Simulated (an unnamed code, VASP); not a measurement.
**Two plane-wave programs on BeH2**

```
Be H
1.0
    -2.18124    2.18124    4.35050
     2.18124   -2.18124    4.35050
     2.18124    2.18124   -4.35050
Be H
4 8
Direct
  0.37500 0.98638 0.11138
  0.73638 0.12500 0.11138
  0.01362 0.62500 0.88862
  0.87500 0.26362 0.88862
  0.55569 0.05569 0.11138
  0.19431 0.80569 0.00000
  0.12500 0.12500 0.00000
  0.62500 0.12500 0.50000
  0.87500 0.87500 0.00000
  0.87500 0.37500 0.50000
  0.80569 0.19431 0.00000
  0.94431 0.44431 0.88862
```

Alike in both runs: task single point; functional PBE; k mesh 6 × 6 × 6; occupations gaussian, width 0.1 eV; no spin polarisation.

|  | VASP | unnamed code |
| --- | --- | --- |
| version | VASP 6.6.1 | unnamed code |
| potentials or method | VASP PAW PBE potentials, release 64 (Be, H) | scalar-relativistic, plane waves, PAW |
| plane-wave cutoff (eV) | 520 | 420 |
| valence electrons in the cell | 16 | 16 |

The unnamed code gave:

```
gap on the k mesh at the Fermi level (eV) : 2.86
least direct gap on the mesh (eV)         : 3.20
rms of the force components (eV/Å)        : 0.794
```

Estimate VASP's values.

gap on the k mesh at the Fermi level (eV): 2.85; least direct gap on the mesh (eV): 3.19; rms of the force components (eV/Å): 0.786.

Atom by atom the forces differ by 0.014 eV/Å (rms over components).

Caveats: forces of over 1 eV/Å show positions far from the minimum, so gaps and moduli don't describe the material at rest. A hybrid or GW would open this gap; PBE tends to underestimate it. A k mesh can miss the band edges.

Time and hardware:

- unnamed code: 3.6 s of wall time on 1 thread of an Arm Neoverse V2, started by `dft run input.yaml --threads 1 --pin off --max-ram 2560MiB --backend cpu --events-out ev --progress --plain --runs-dir out`.

Each time is that of a single run on a host shared with other jobs, which can slow it. A run may also have computed things that aren't shown. The unnamed code was a development build.
